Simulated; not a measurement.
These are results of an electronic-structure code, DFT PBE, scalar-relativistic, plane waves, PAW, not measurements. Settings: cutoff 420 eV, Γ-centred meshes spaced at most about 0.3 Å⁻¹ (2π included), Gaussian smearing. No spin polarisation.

Each guess is relaxed in cell and atoms at zero pressure, on a coarse mesh first where it starts far from rest and then on a converged one. The steps can't lower the symmetry of the start, but it can rise. Energies are static (0 K, no zero-point motion).

Two unrelaxed guesses for AlB₃P₄:

Guess 1.

```yaml
crystal:
  lattice:
    - [4.91740, 0.00000, 0.00000]
    - [0.00000, 4.91740, 0.00000]
    - [0.00000, 0.00000, 4.91740]
  atoms:
    - { symbol: Al, position: [0.50000, 0.50000, 0.50000] }
    - { symbol: B, position: [0.00000, 0.00000, 0.50000] }
    - { symbol: B, position: [0.00000, 0.50000, 0.00000] }
    - { symbol: B, position: [0.50000, 0.00000, 0.00000] }
    - { symbol: P, position: [0.25000, 0.25000, 0.25000] }
    - { symbol: P, position: [0.25000, 0.75000, 0.75000] }
    - { symbol: P, position: [0.75000, 0.25000, 0.75000] }
    - { symbol: P, position: [0.75000, 0.75000, 0.25000] }
```

Guess 2.

```yaml
crystal:
  lattice:
    - [-2.45870, 2.45870, 4.91740]
    - [2.45870, -2.45870, 4.91740]
    - [2.45870, 2.45870, -4.91740]
  atoms:
    - { symbol: Al, position: [0.00000, 0.00000, 0.00000] }
    - { symbol: B, position: [0.50000, 0.50000, 0.00000] }
    - { symbol: B, position: [0.25000, 0.75000, 0.50000] }
    - { symbol: B, position: [0.75000, 0.25000, 0.50000] }
    - { symbol: P, position: [0.62500, 0.62500, 0.50000] }
    - { symbol: P, position: [0.12500, 0.12500, 0.50000] }
    - { symbol: P, position: [0.87500, 0.37500, 0.00000] }
    - { symbol: P, position: [0.37500, 0.87500, 0.00000] }
```

**Question.** Do they relax into the same structure? If not, which is lower?

**Answer.** No. Guess 2 ends lower, by 62 meV/atom. Guess 1: P-43m at 14.9 Å³/atom → P-43m at 14.0 Å³/atom; Guess 2: I-42m at 14.9 Å³/atom → I-42m at 13.8 Å³/atom. Counting P atoms around Al and B (those within 1.25 times the shortest such distance or 1.15 times the sum of covalent radii, 1.27 where that leaves under three), the end of guess 1 and the end of guess 2 both have Al 4, B 4. End of guess 1. Conventional cell: a = 4.816 Å. Al is surrounded by 4 P at 2.24 Å; around B lie 4 P at 2.04 Å; P has 3 B at 2.04 Å and 1 Al at 2.24 Å. End of guess 2. Conventional cell: a = 4.810 Å, c = 9.560 Å. Al is surrounded by 4 P at 2.28 Å; B on a site of symmetry -42m is surrounded by 4 P at 1.99 Å; P is surrounded by 3 B at 1.99–2.04 Å and 1 Al at 2.28 Å; 1 more site not described.

Ends held by symmetry can be saddle points. Neither end is the lowest form computed: that has Al and B ordered on zinc blende sites, space group P-4m2 (No. 115) and lies 21 meV/atom below the better end. Some types were kept out of the candidates beforehand, so the set may lack a known form.
